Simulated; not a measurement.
# CsInMo₂O₈, a known structure type with other elements, at an estimated volume

```
CELL_PARAMETERS angstrom
5.80706 0.00000 0.00000
-2.90353 5.02907 0.00000
0.00000 0.00000 7.60998
ATOMIC_POSITIONS crystal
Mo 0.33330 0.66670 0.24013
Mo 0.66670 0.33330 0.75987
In 0.00000 0.00000 0.00000
O 0.33330 0.66670 0.49350
O 0.66670 0.33330 0.50650
Cs 0.00000 0.00000 0.50000
O 0.15100 0.30200 0.17380
O 0.69800 0.84900 0.17380
O 0.15100 0.84900 0.17380
O 0.30200 0.15100 0.82620
O 0.84900 0.69800 0.82620
O 0.84900 0.15100 0.82620
```

Single point with r2SCAN, no spin polarisation. Cutoff 500 eV, PAW datasets, 5×5×4 Γ-centred k mesh, fermi-dirac filling (width 0.1 eV).

**Contacts.** Mo–O at 1.90 Å: least valence density 1.10 e/Å³ and ELF 0.33 there. In–O at 2.01 Å: least valence density 0.66 e/Å³ and ELF 0.15 there. Cs–O at 2.91 Å: least valence density 0.14 e/Å³ and ELF 0.06 there, a closed-shell (ionic or weak) contact. Both are smooth PAW fields, read partly inside the augmentation spheres.
**Forces.** The largest is on O4 (and as large on other atoms): 6.26 eV/Å, components (0.00, 0.00, -6.26). It makes 0° with the line to a nearest neighbour, Mo1 at 1.93 Å, pointing towards it.
**Stress.** The pressure is -8.8 GPa (compression positive), so with the atoms held at these fractions the cell would first shrink; the forces are large, so a full relaxation may end otherwise. The principal stresses -9.8, -8.4, -8.4 GPa differ, so its shape would change too.
**Band edges.** Within 0.7 eV of the edges, the states project mainly on O p (95 %) below the gap and on Mo d (57 %) and O p (38 %) above it.
**Electronic structure.** The gap is 3.08 eV, direct at the points sampled.
**Charges.** Bader charges in e: Cs +0.89, In +2.15, Mo +2.56, O -1.07 to -0.88. In the mean Mo gives up most and O takes most.
**Formation energy.** -1.78 eV an atom against the elements' usual phases (free molecules for gases, crystals otherwise, with no correction for O₂ or N₂), so it is bound against them; other compounds may still compete. Relaxing would lower it.

Origin: a known structure type with other elements, at an estimated volume, so it need not be a known compound. Caveats: atoms or cell far from equilibrium.

Run time: the run behind this (12 atoms in its input) needed 1.7 min of wall time on one thread (processor not recorded). The program was a development build.
